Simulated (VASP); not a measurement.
# Cr in VASP: relaxation of the atoms with LDA

Aim: the relaxation of the atoms of Cr with LDA.

Program: VASP 6.6.1. These are calculated values, not measurements. Logs are shortened: lines on timing, memory, paths and dates and some standing lists are left out, and cuts for length are marked.

### 1 The slab as given

The cell holds a slab with vacuum, 16 atoms: a = 3.814 Å, b = 5.393 Å, c = 30.208 Å, α = 90.00°, β = 90.00°, γ = 90.00°.

The cell was built by a generator and needn't be a form met in nature.

### 2 Relaxation of the atoms, LDA

Input file INCAR:

```
SYSTEM = Cr
PREC = Accurate ; ENCUT = 520
EDIFF = 1E-6 ; ISMEAR = 1
SIGMA = 0.1 ; LREAL = .FALSE.
LASPH = .TRUE. ; NELM = 120
ALGO = Fast ; ISIF = 2
LWAVE = .FALSE. ; LCHARG = .FALSE.
LDIPOL = .TRUE. ; IDIPOL = 3
DIPOL = 0.5 0.5 0.500 ; IBRION = 2
NSW = 90 ; EDIFFG = -0.02
KPAR = 4
```

Input file KPOINTS:

```
Automatic mesh
0
G
  9 6 1
  0 0 0
```

Input file POSCAR:

```
Cr
1.0
    3.8135683000      0.0000000000      0.0000000000
    0.0000000000      5.3932000000      0.0000000000
    0.0000000000      0.0000000000     30.2084777900
Cr
16
Direct
    1.0000000000      0.7500000000      0.3986292900
    0.5000000000      0.5000000000      0.3986292900
    1.0000000000      0.2500000000      0.3986292900
    0.5000000000      0.0000000000      0.3986292900
    1.0000000000      0.5000000000      0.4662108600
    0.5000000000      0.2500000000      0.4662108600
    1.0000000000      0.0000000000      0.4662108600
    0.5000000000      0.7500000000      0.4662108600
    1.0000000000      0.2500000000      0.5337924300
    0.5000000000      1.0000000000      0.5337924300
    0.0000000000      0.7500000000      0.5337924300
    0.5000000000      0.5000000000      0.5337924300
    1.0000000000      0.0000000000      0.6013707100
    0.5000000000      0.7500000000      0.6013707100
    0.0000000000      0.5000000000      0.6013707100
    0.5000000000      0.2500000000      0.6013707100
```

Potentials or basis: VASP PAW LDA potentials, release 64 (Cr_pv).

Launch:

```
$ cat potpaw_LDA.64/Cr_pv/POTCAR > POTCAR
$ mpirun -np 4 vasp_std > vasp.out
```

OUTCAR:

```text
SYSTEM = Cr
   PREC = Accurate
   ENCUT = 520
   EDIFF = 1E-6
   ISMEAR = 1
   LREAL = .FALSE.
   LASPH = .TRUE.
   NELM = 120
   ISIF = 2
   IBRION = 2
   NSW = 90
   EDIFFG = -0.02

 ion  position               nearest neighbor table
   1  0.000  0.750  0.399-   2 2.34   4 2.34   2 2.34   4 2.34   5 2.45   7 2.45   3 2.70   3 2.70
                             8 2.79   8 2.79
   2  0.500  0.500  0.399-   1 2.34   3 2.34   1 2.34   3 2.34   6 2.45   8 2.45   4 2.70   4 2.70
                             5 2.79   5 2.79
   3  0.000  0.250  0.399-   2 2.34   4 2.34   2 2.34   4 2.34   5 2.45   7 2.45   1 2.70   1 2.70
                             6 2.79   6 2.79
   4  0.500  0.000  0.399-   1 2.34   3 2.34   1 2.34   3 2.34   6 2.45   8 2.45   2 2.70   2 2.70
                             7 2.79   7 2.79
   5  0.000  0.500  0.466-   6 2.34   8 2.34   6 2.34   8 2.34   1 2.45   3 2.45   9 2.45  11 2.45
                             7 2.70   7 2.70   2 2.79   2 2.79  12 2.79  12 2.79
   6  0.500  0.250  0.466-   5 2.34   7 2.34   5 2.34   7 2.34   2 2.45   4 2.45  10 2.45  12 2.45
                             8 2.70   8 2.70   3 2.79   3 2.79   9 2.79   9 2.79
   7  0.000  0.000  0.466-   6 2.34   8 2.34   6 2.34   8 2.34   1 2.45   3 2.45   9 2.45  11 2.45
                             5 2.70   5 2.70   4 2.79   4 2.79  10 2.79  10 2.79
   8  0.500  0.750  0.466-   5 2.34   7 2.34   5 2.34   7 2.34   2 2.45   4 2.45  10 2.45  12 2.45
                             6 2.70   6 2.70   1 2.79   1 2.79  11 2.79  11 2.79
   9  0.000  0.250  0.534-  10 2.34  12 2.34  10 2.34  12 2.34  13 2.45  15 2.45   5 2.45   7 2.45
                            11 2.70  11 2.70  16 2.79  16 2.79   6 2.79   6 2.79
  10  0.500  0.000  0.534-   9 2.34  11 2.34   9 2.34  11 2.34  14 2.45  16 2.45   6 2.45   8 2.45
                            12 2.70  12 2.70  13 2.79  13 2.79   7 2.79   7 2.79
  11  0.000  0.750  0.534-  10 2.34  12 2.34  10 2.34  12 2.34  13 2.45  15 2.45   5 2.45   7 2.45
                             9 2.70   9 2.70  14 2.79  14 2.79   8 2.79   8 2.79
  12  0.500  0.500  0.534-   9 2.34  11 2.34   9 2.34  11 2.34  14 2.45  16 2.45   6 2.45   8 2.45
                            10 2.70  10 2.70  15 2.79  15 2.79   5 2.79   5 2.79
  13  0.000  0.000  0.601-  14 2.34  16 2.34  14 2.34  16 2.34   9 2.45  11 2.45  15 2.70  15 2.70
                            10 2.79  10 2.79
  14  0.500  0.750  0.601-  13 2.34  15 2.34  13 2.34  15 2.34  10 2.45  12 2.45  16 2.70  16 2.70
                            11 2.79  11 2.79
  15  0.000  0.500  0.601-  14 2.34  16 2.34  14 2.34  16 2.34   9 2.45  11 2.45  13 2.70  13 2.70
                            12 2.79  12 2.79
  16  0.500  0.250  0.601-  13 2.34  15 2.34  13 2.34  15 2.34  10 2.45  12 2.45  14 2.70  14 2.70
                             9 2.79   9 2.79

  LATTYP: Found a simple orthorhombic cell.
 ALAT       =     3.8135683000
 B/A-ratio  =     1.4142135595
 C/A-ratio  =     7.9213155275

  Lattice vectors:

 A1 = (   3.8135683000,   0.0000000000,   0.0000000000)
 A2 = (   0.0000000000,   5.3932000000,   0.0000000000)
[... 178 lines left out ...]
   GGA     = CA    functional components
   LHFCALC =     F    Hartree Fock is set to
   AEXX    =    0.0000 exact exchange contribution
   IVDW    =     0    specifies the selected vdW correction
   LEPSILON=     F    determine dielectric tensor
   LRPA    =     F    only Hartree local field effects (RPA)
 conjugate gradient relaxation of ions
 non-spin polarized calculation
 RMM-DIIS sequential band-by-band and
 Methfessel and Paxton  Order N= 1 SIGMA  =   0.10
  energy-cutoff  :      520.00
  volume of cell :      621.31
 maximum number of plane-waves:     16799
   NGX = 15   NGY = 21   NGZ =113

--------------------------------------- Ionic step        1  -------------------------------------------

 number of electron     191.9999826 magnetization

 Free energy of the ion-electron system (eV)
  ---------------------------------------------------
  ext. energy  EPLUGINS =         0.00000000
  ---------------------------------------------------
  free energy    TOTEN  =      -159.76327590 eV

  energy without entropy =     -159.76655547  energy(sigma->0) =     -159.76436909

------------------------ aborting loop because EDIFF is reached ----------------------------------------

 vacuum level on the upper side and lower side of the slab       (xc-potential included)        -0.016         0.005

  FORCE on cell =-STRESS in cart. coord.  units (eV):
  Direction    XX          YY          ZZ          XY          YZ          ZX
  --------------------------------------------------------------------------------------
  -------------------------------------------------------------------------------------
  Total       -0.0470496      8.1312993     -8.3069748      0.0000000      0.0000000      0.0000000
  in kB       -0.1213275     20.9683198    -21.4213373      0.0000000      0.0000000      0.0000000
  external PRESSURE =      -0.1914483 kB  Pullay stress =       0.0000000 kB
[... 187 lines left out ...]
--------------------------------------- Ionic step        5  -------------------------------------------

 number of electron     191.9999828 magnetization

 dipolmoment           0.000000      0.000000     -0.002426 electrons x Angstroem

 Free energy of the ion-electron system (eV)
  ---------------------------------------------------
  ext. energy  EPLUGINS =         0.00000000
  ---------------------------------------------------
  free energy    TOTEN  =      -159.88807342 eV

  energy without entropy =     -159.89605057  energy(sigma->0) =     -159.89073247

 E-fermi :  -0.4814     XC(G=0):  -4.6668

 val. band max:       -0.4897031550   @ k =   0.2222   0.3333   0.0000
 cond. band min:      -0.4812173364   @ k =   0.4444   0.0000   0.0000
 fundamental gap:      0.0084858186
 Fermi energy:        -0.4814414062

 k-point     1 :       0.0000    0.0000    0.0000
  band No.  band energies     occupation
      1     -44.1309      2.00000
      2     -43.9742      2.00000
      3     -43.8913      2.00000
      4     -43.6950      2.00000
      5     -43.6950      2.00000
      6     -43.6862      2.00000
[... 2209 lines left out ...]
    107       0.3603     -0.00000
    108       0.3603     -0.00000
 [bands above 108 left out]

------------------------ aborting loop because EDIFF is reached ----------------------------------------

 vacuum level on the upper side and lower side of the slab       (xc-potential included)        -0.119        -0.098

  FORCE on cell =-STRESS in cart. coord.  units (eV):
  Direction    XX          YY          ZZ          XY          YZ          ZX
  --------------------------------------------------------------------------------------
  -------------------------------------------------------------------------------------
  Total        5.4755868     11.6238390     -0.0247513      0.0000000      0.0000000      0.0000000
  in kB       14.1199889     29.9745915     -0.0638265      0.0000000      0.0000000      0.0000000
  external PRESSURE =      14.6769180 kB  Pullay stress =       0.0000000 kB
[... 31 lines left out ...]
  FREE ENERGIE OF THE ION-ELECTRON SYSTEM (eV)
  ---------------------------------------------------
  free  energy   TOTEN  =      -159.8880734246 eV

  energy  without entropy=     -159.8960505726  energy(sigma->0) =     -159.89073247

 reached required accuracy - stopping structural energy minimisation

 vacuum level on the upper side and lower side of the slab         4.751         4.772
```

CONTCAR:

```text
Cr
   1.00000000000000
     3.8135683000000000    0.0000000000000000    0.0000000000000000
     0.0000000000000000    5.3932000000000002    0.0000000000000000
     0.0000000000000000    0.0000000000000000   30.2084777899999999
  Cr
    16
Direct
     1.0000000000000000    0.7500000000000000    0.4009605445697589
     0.5000000000000000    0.5000000000000000    0.4009605445697589
     1.0000000000000000    0.2500000000000000    0.4009605445697589
     0.5000000000000000    0.0000000000000000    0.4009605445697589
     0.0000000000000000    0.5000000000000000    0.4663631451267229
     0.5000000000000000    0.2500000000000000    0.4663631451267229
[... 8 lines left out ...]
     1.0000000000000000    0.5000000000000000    0.5990394554302411
     0.5000000000000000    0.2500000000000000    0.5990394554302411

  0.00000000E+00  0.00000000E+00  0.00000000E+00
  0.00000000E+00  0.00000000E+00  0.00000000E+00
  0.00000000E+00  0.00000000E+00  0.00000000E+00
  0.00000000E+00  0.00000000E+00  0.00000000E+00
  0.00000000E+00  0.00000000E+00  0.00000000E+00
  0.00000000E+00  0.00000000E+00  0.00000000E+00
[... 8 lines left out ...]
  0.00000000E+00  0.00000000E+00  0.00000000E+00
  0.00000000E+00  0.00000000E+00  0.00000000E+00
```

Run time: 42 min. Hardware: 4 MPI ranks of Intel Xeon 6975P-C (Granite Rapids), shared host; peak memory 1.1 GiB.

Results:

```
Free energy                  : -159.8881 eV
Energy gained by relaxing    : 7.8 meV/atom
Ionic steps                  : 5
Largest force after relaxing : 0.017 eV/Å
Band gap on the k mesh       : none (metal or under the smearing width)
```

Forces on the atoms (eV/Å):
```
Cr   0.000  0.000 -0.010
Cr   0.000  0.000 -0.010
Cr   0.000  0.000 -0.010
Cr   0.000  0.000 -0.010
Cr   0.000  0.000  0.017
Cr   0.000  0.000  0.017
Cr   0.000  0.000  0.017
Cr   0.000  0.000  0.017
Cr   0.000  0.000 -0.017
Cr   0.000  0.000 -0.017
Cr   0.000  0.000 -0.017
Cr   0.000  0.000 -0.017
Cr   0.000  0.000  0.010
Cr   0.000  0.000  0.010
Cr   0.000  0.000  0.010
Cr   0.000  0.000  0.010
```

The path:
| step | energy change (eV) | largest force (eV/Å) | pressure (GPa) |
| --- | --- | --- | --- |
| 1 | 0.0000 | 0.4556 | -0.02 |
| 2 | -0.0761 | 0.1950 | 0.48 |
| 3 | -0.0776 | 0.1873 | 0.55 |
| 4 | -0.0978 | 0.1485 | 0.77 |
| 5 | -0.1248 | 0.0174 | 1.47 |

Final structure:
```
CELL_PARAMETERS angstrom
3.81357 0.00000 0.00000
0.00000 5.39320 0.00000
0.00000 0.00000 30.20848
ATOMIC_POSITIONS crystal
Cr 0.00000 0.75000 0.40096
Cr 0.50000 0.50000 0.40096
Cr 0.00000 0.25000 0.40096
Cr 0.50000 0.00000 0.40096
Cr 0.00000 0.50000 0.46636
Cr 0.50000 0.25000 0.46636
Cr 0.00000 0.00000 0.46636
Cr 0.50000 0.75000 0.46636
Cr 0.00000 0.25000 0.53364
Cr 0.50000 0.00000 0.53364
Cr 0.00000 0.75000 0.53364
Cr 0.50000 0.50000 0.53364
Cr 0.00000 0.00000 0.59904
Cr 0.50000 0.75000 0.59904
Cr 0.00000 0.50000 0.59904
Cr 0.50000 0.25000 0.59904
```

Levels at points of the mesh, in eV from the Fermi level:
| k point | band 94 | band 95 | band 96 | band 97 | band 98 | band 99 |
| --- | --- | --- | --- | --- | --- | --- |
| (0.00, 0.00, 0.00) | -0.75 | -0.40 | -0.32 | 0.13 | 0.13 | 0.15 |
| (0.00, 0.50, 0.00) | -0.53 | -0.05 | -0.05 | 0.11 | 0.11 | 0.28 |

Caveat: the run has no spin polarisation. Spin polarisation is off, so any magnetic state and its effect on volume and gap are missing.
